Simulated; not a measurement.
What a change of settings does to a run on ZrO2

The cell was built from the CdI2 type and relaxed in the same program, and has space group P-3m1; it needn't be a known or the stable phase.

First run: DFT, PBE, all-electron LAPW, scalar-relativistic.

Command: `dft run input.yaml --threads 1 --pin off --max-ram 3072MiB --backend cpu --events-out ev --progress --plain --runs-dir out` The run took 85 s on 1 thread of Arm Neoverse V1, on a shared host.

```yaml
crystal:
  lattice:
    - [3.2769601326, 0.0, 0.0]
    - [-1.6384800663, 2.8379307221, 0.0]
    - [0.0, 0.0, 5.5977419069]
  atoms:
    - { symbol: Zr, position: [0.0, 0.0, 0.0] }
    - { symbol: O, position: [0.3333333333, 0.6666666667, 0.1721948572] }
    - { symbol: O, position: [0.6666666667, 0.3333333333, 0.8278051428] }
kpoints:
  mp_grid: { grid: [13, 13, 7] }
  band_path:
    path:
      - [0.0, 0.0, 0.0]
      - [0.5, 0.0, 0.0]
      - [0.3333333333, 0.3333333333, 0.0]
      - [0.0, 0.0, 0.0]
      - [0.0, 0.0, 0.5]
      - [0.5, 0.0, 0.5]
      - [0.3333333333, 0.3333333333, 0.5]
      - [0.0, 0.0, 0.5]
      - [0.5, 0.0, 0.5]
    npoints: 14
scf:
  occupations: { method: fermi_dirac, width: 0.05 }
hamiltonian:
  xc: pbe
  pseudopotentials: { kind: all_electron, lapw: { basis_error: 0.001 } }
output:
  forces: true
  stress: true
  eigenvalues: true
  populations: true
  dos: { projected: true, de: 0.2, e_range: [-14, 8] }
```

Result: converged; pressure 0.00 GPa; gap on the k mesh 4.33 eV (the mesh can miss the band edges); 10 SCF iterations.

The input is then changed:

```diff
@@ -24,6 +24,7 @@
 scf:
   occupations: { method: fermi_dirac, width: 0.05 }
+  convergence: { dr2_threshold: 1.0e-09 }
 hamiltonian:
-  xc: pbe
+  xc: lda
   pseudopotentials: { kind: all_electron, lapw: { basis_error: 0.001 } }
 output:
@@ -32,4 +33,3 @@
   eigenvalues: true
   populations: true
-  dos: { projected: true, de: 0.2, e_range: [-14, 8] }
```

Task: Predict the outcome of the changed run.

Result: It converged; pressure -6.94 GPa; largest force 0.627 eV/Å; gap on the k mesh 4.23 eV (the mesh can miss the band edges); 12 SCF iterations.

The results part of its log:

```
SCF 1 converged in 12 iterations: F = -101898.002446 eV  dr2 = 1.76e-11
NSCF: frozen V_eff on 113 k-points
SCF converged after 12 iterations
Free energy (F): -101898.002446 eV
Harris-Foulkes:  -101898.002446 eV  (|F-HF|=7.28e-11)
Internal energy: -101898.002446 eV  (E = F + TS)
E sigma→0 (E₀):  -101898.002446 eV
Fermi energy:    6.928990 eV
--- Per-component energies (eV) ---
  E_band       = -6429.023748
  E_kinetic    = 105065.722763
  E_xc         = -3442.760009
  E_electrostatic = -203520.965200  (all electrons and nuclei)
  E_smearing   = -0.000000  (= −TS)
  E_closure    = 0.000000  (closes the sum)
  E_atoms      = -101868.713664  (free atoms, spherical and without spin; not in F)
  Σ components = -101898.002446   (vs F -101898.002446, Δ=0.00e0)
  Basis errors (estimates in eV, not in F): energy 4.5e-4 per atom: plane waves 4.1e-4 (2.5e-4 summed), levels above the bands 8.0e-66, relativity 9.8e-9, radial functions 3.9e-5, core shells 2.6e-11; eigenvalues (radial functions only) 7.1e-6; not estimated: angular momenta, meshes, grids; target (lapw.basis_error) 1.0e-3; muffin-tin radii O 0.998 Å, Zr 1.125 Å
--- Forces (eV/Å), atoms counted from 1 ---
  atom   1  Zr    -0.00000000    -0.00000000     0.00000000
  atom   2  O      0.00000000    -0.00000000    -0.62708328
  atom   3  O      0.00000000     0.00000000     0.62708328
  max |Σ_I F_I| component: 5.55e-17 eV/Å
--- Stress (GPa, compression-positive) ---
       -8.274453       0.000000       0.000000
        0.000000      -8.274453      -0.000000
        0.000000      -0.000000      -4.264726
  P = ⅓ Tr σ = -6.9379 GPa (-69.379 kbar)
--- Band table (eV; the first three rows and the last of 126) ---
  k-point 0: bands = ["-494.7417", "-494.7417", "-391.1340", "-304.7447", "-304.7185", "-304.7185", "-162.5698", "-162.5592", "-162.5592", "-162.5365", "-162.5365", "-42.2912", "-20.6076", "-20.0571", "-20.0571", "-11.5481", "-9.8735", "1.1823", "1.1823", "1.5880", "4.2916", "4.5279", "4.5279", "9.1575", "9.1575", "10.1498", "11.7886", "14.5359"]
  k-point 1: bands = ["-494.7417", "-494.7417", "-391.1340", "-304.7447", "-304.7185", "-304.7185", "-162.5698", "-162.5592", "-162.5592", "-162.5365", "-162.5365", "-42.2912", "-20.6078", "-20.0571", "-20.0571", "-11.5454", "-9.8771", "1.1828", "1.1828", "1.6300", "4.2150", "4.5265", "4.5265", "9.1557", "9.1557", "10.2427", "11.8318", "14.4933"]
  k-point 2: bands = ["-494.7417", "-494.7417", "-391.1340", "-304.7447", "-304.7185", "-304.7185", "-162.5698", "-162.5592", "-162.5592", "-162.5365", "-162.5365", "-42.2912", "-20.6082", "-20.0571", "-20.0571", "-11.5390", "-9.8853", "1.1839", "1.1839", "1.7324", "4.0378", "4.5234", "4.5234", "9.1517", "9.1517", "10.4542", "11.9745", "13.9731"]
  k-point 125: bands = ["-494.7417", "-494.7417", "-391.1340", "-304.7447", "-304.7185", "-304.7185", "-162.5698", "-162.5592", "-162.5592", "-162.5365", "-162.5365", "-42.1843", "-20.8812", "-20.7083", "-20.3057", "-10.4975", "-10.2705", "1.9714", "2.0681", "2.5382", "3.6701", "3.7052", "4.2540", "9.2041", "10.3966", "10.5123", "13.6999", "13.7330"]
--- Löwdin populations: 3 sites ---
  site symbol       q [e]
     0     Zr     38.5675
     1      O      8.6618
     2      O      8.6618
  spilling = 0.001944 (of n_electrons = 56.000000)
```
